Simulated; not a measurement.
Method: DFT PBE, scalar-relativistic, plane waves, PAW. All cells share a 420 eV cutoff and Γ-centred k meshes spaced about 0.3 Å⁻¹ or finer (0.25 for metals, 2π included). No spin polarisation.

Temperature and zero-point effects are left out.

Two forms of Si₄IrPd were relaxed alike.

A.

```
CELL_PARAMETERS angstrom
4.08407 0.00000 0.00000
0.00000 4.08407 0.00000
0.00000 0.00000 5.70319
ATOMIC_POSITIONS crystal
Si 0.00000 0.50000 0.75380
Si 0.50000 0.00000 0.75380
Si 0.00000 0.50000 0.24619
Si 0.50000 0.00000 0.24619
Pd 0.50000 0.50000 0.50000
Ir 0.00000 0.00000 0.00000
```

B.

```
CELL_PARAMETERS angstrom
2.03732 1.17625 6.62707
-2.03732 1.17625 6.62707
0.00000 -2.35249 6.62707
ATOMIC_POSITIONS crystal
Si 0.62736 0.62736 0.62736
Si 0.12356 0.12356 0.12356
Si 0.87644 0.87644 0.87644
Si 0.37264 0.37264 0.37264
Pd 0.50000 0.50000 0.50000
Ir 0.00000 0.00000 0.00000
```

Question: Which placement of the atoms is lower in energy, and by how much?

Answer: They are level within the accuracy (5 meV/atom apart, with A the lower in these runs). The two share one framework of sites and differ in which element sits where. A has space group P4/mmm (No. 123), 15.9 Å³/atom and no gap on its mesh; B has space group R-3m (No. 166), 15.9 Å³/atom and no gap. Counting Si atoms around Ir and Pd (those within 1.25 times the shortest such distance or 1.15 times the sum of covalent radii), A and B both have Pd 8, Ir 8. In A, around Si lie 2 Ir at 2.48 Å, 2 Pd at 2.50 Å and 6 Si at 2.81–2.89 Å; Pd is surrounded by 8 Si at 2.50 Å; Ir has 8 Si at 2.48 Å. In B, Si on its first site has 3 Ir at 2.48 Å, 1 Pd at 2.53 Å and 6 Si at 2.82–2.89 Å; Pd has 8 Si at 2.50–2.53 Å; around Ir lie 8 Si at 2.46–2.48 Å; 1 more site not described. Both come from trial cells of a structure search.

The k mesh leaves some 4 meV/atom of noise in the energy of each metallic cell. These runs have no spin–orbit coupling, which can matter for Ir. Trial moments fell under 0.15 μB along the way in P4/mmm and R-3m; another start might hold them. With atoms moved at random, A and B came back.

Wall time of the runs, where recorded: PBE single point (2 runs, 6 atoms), 6.3 to 11 s each on one thread; PBE cell relaxation (2 runs, 6 atoms), 38 to 60 s each on one thread; PBE phonon run, 2.3 min on 3 threads. They ran on Intel Xeon 6975P-C (Granite Rapids). Launch command of the longest: `dft run input.yaml --threads 3 --pin off --max-ram 7680MiB --backend cpu --events-out ev --progress --plain --runs-dir out`. The times give a sense of scale, and aren't a controlled comparison. The hosts were shared, and the program was a development build.
